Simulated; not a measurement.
## Cd₅Se₂S₃ and its competing phases

Method: DFT PBE, scalar-relativistic, plane waves, PAW. Settings: cutoff 420 eV, Γ-centred meshes spaced at most about 0.3 Å⁻¹ (2π included), Gaussian smearing. No spin polarisation.

Energies over the elements count from the elements' standard structures at the same level, with no fitted energy shifts.

Temperature and zero-point effects are left out. The reference forms of S and Se are held partly by dispersion forces, which this level lacks.

The competitors are the elements and 6 reference phases of this chemical system (from databases or known types: Cd2S, Cd2SeS, CdS, CdS2, CdSe, CdSe2), relaxed at the same level; other known phases may be missing.

The candidate was reached from: Se and S ordered on zinc blende sites.

```yaml
crystal:
  lattice:
    - [2.13212, 1.23098, 17.43722]
    - [-2.13212, 1.23098, 17.43722]
    - [0.00000, -2.46196, 17.43722]
  atoms:
    - { symbol: Cd, position: [0.00334, 0.00334, 0.00334] }
    - { symbol: Cd, position: [0.40107, 0.40107, 0.40107] }
    - { symbol: Cd, position: [0.79891, 0.79891, 0.79891] }
    - { symbol: Cd, position: [0.19676, 0.19676, 0.19676] }
    - { symbol: Cd, position: [0.60010, 0.60010, 0.60010] }
    - { symbol: Se, position: [0.24800, 0.24800, 0.24800] }
    - { symbol: Se, position: [0.65121, 0.65121, 0.65121] }
    - { symbol: S, position: [0.05235, 0.05235, 0.05235] }
    - { symbol: S, position: [0.45020, 0.45020, 0.45020] }
    - { symbol: S, position: [0.84805, 0.84805, 0.84805] }
```

The lowest competing mixture at this composition:

```csv
phase,space group,source,share of atoms,ΔE_f (eV/atom)
CdS,P6_3mc (No. 186),COD,0.6000,-0.660
CdSe,F-43m (No. 216),Materials Project,0.4000,-0.633
```

**Question.** What are the hull's energy here, the candidate's formation energy and its margin?

**Answer.** The hull lies at -0.649 eV/atom, the weighted sum of the last column. The candidate has -0.641 eV/atom, which is 8 meV/atom above it. The candidate matches no cell in the subsets of the Crystallography Open Database and the Materials Project at hand. Such a margin is small enough for a metastable phase. Whether it is a true minimum wasn't tested by phonons.
